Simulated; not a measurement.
## How far is this Al2O3 from the hull?

Theory: DFT PBE, scalar-relativistic, plane waves, PAW. All cells share a 420 eV cutoff and Γ-centred k meshes spaced at most about 0.3 Å⁻¹ (2π included). No spin polarisation.

Energies over the elements count from the elements' standard structures at the same level (O₂ as a molecule), with no fitted energy shifts.

All energies are static (0 K, no zero-point motion).

The competitors are the elements and 5 reference phases of this chemical system (from databases or known types: Al11O18, Al2O, Al2O3, Al2O5, AlO2), relaxed at the same level; some compounds that the Crystallography Open Database lists (AlO) aren't among them, so the margin is a lower bound.

The candidate was reached from: 4-, 6-connected net.

```yaml
crystal:
  lattice:
    - [2.53266, -4.07251, 0.00000]
    - [2.53266, 4.07251, 0.00000]
    - [-1.85256, 0.00000, 4.50064]
  atoms:
    - { symbol: Al, position: [0.09173, 0.90827, 0.25000] }
    - { symbol: Al, position: [0.90827, 0.09173, 0.75000] }
    - { symbol: Al, position: [0.26845, 0.73155, 0.75000] }
    - { symbol: Al, position: [0.73155, 0.26845, 0.25000] }
    - { symbol: O, position: [0.30316, 0.11274, 0.00732] }
    - { symbol: O, position: [0.69684, 0.88726, 0.99268] }
    - { symbol: O, position: [0.88726, 0.69684, 0.49268] }
    - { symbol: O, position: [0.00000, 0.50000, 0.00000] }
    - { symbol: O, position: [0.11274, 0.30316, 0.50732] }
    - { symbol: O, position: [0.50000, 0.00000, 0.50000] }
```

Task: Is it stable, and against what?

Result: Not the lowest form: another structure of the same formula lies lower. Its formation energy is -2.882 eV/atom. The lowest competing phase at this composition is this:

| phase | space group | source | share of atoms | ΔE_f (eV/atom) |
| --- | --- | --- | --- | --- |
| Al2O3 | R-3c (No. 167) | COD | 1.0000 | -2.978 |

The candidate lies 96 meV/atom above this phase. Its margin to the true hull is at least that. The candidate matches no cell in the subsets of the Crystallography Open Database and the Materials Project at hand. It is metastable at best. Checks: no imaginary mode on a 2×2×2 q mesh.
